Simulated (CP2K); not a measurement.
Crystal: PtS.

```xyz
2
Lattice="3.7725 0.0000 0.0000 1.8862 3.2671 0.0000 1.8862 1.0890 3.0802" Properties=species:S:1:pos:R:3 pbc="T T T"
Pt    3.7725    2.1780    1.5401
S     0.0000    0.0000    0.0000
```

The cell comes from a database or a generator and needn't be the stable form of this composition.

Base run:

| Quantity | Value |
| --- | --- |
| Program | CP2K 2026.2 |
| Functional | LDA |
| Potentials or basis | POTENTIAL_UZH Pt GTH-PBE-q18, S GTH-PBE-q6; TZVP-MOLOPT-PBE-GTH basis |
| Density cutoff | 9184 eV |
| k mesh | 9 × 9 × 9 |
| Occupations | fermi-dirac, width 0.05 eV |
| Spin | no spin polarisation |

Its results: band gap on the k mesh none (metal or under the smearing width); pressure -23.4 GPa.

**Question.** After a change of settings the same cell gave: band gap on the k mesh none (metal or under the smearing width); pressure -8.2 GPa. Which change was it?
A. functional from LDA to r2SCAN
B. functional from LDA to PBEsol
C. functional from LDA to BLYP
D. functional from LDA to PBE

**Answer.** C.

BLYP binds less tightly than LDA, so the same cell stands under more pressure.

Caveats: the potentials were made for another functional, which shifts forces and pressure; the basis of atomic orbitals isn't converged, which shifts pressures, moduli and gaps.

Not every run made on this cell is shown here.

Cost: 7 timed runs behind this (inputs of 2 atoms) took 30 to 74 s of wall time each (median 31 s), on one thread of Arm Neoverse V1. Of these: BLYP single point, 30 s; LDA band structure, 30 s; PBE single point, 31 s; PBEsol band structure, 31 s; r2SCAN band structure, 74 s. Each time covers all that its run computed. The hosts were shared with other jobs.
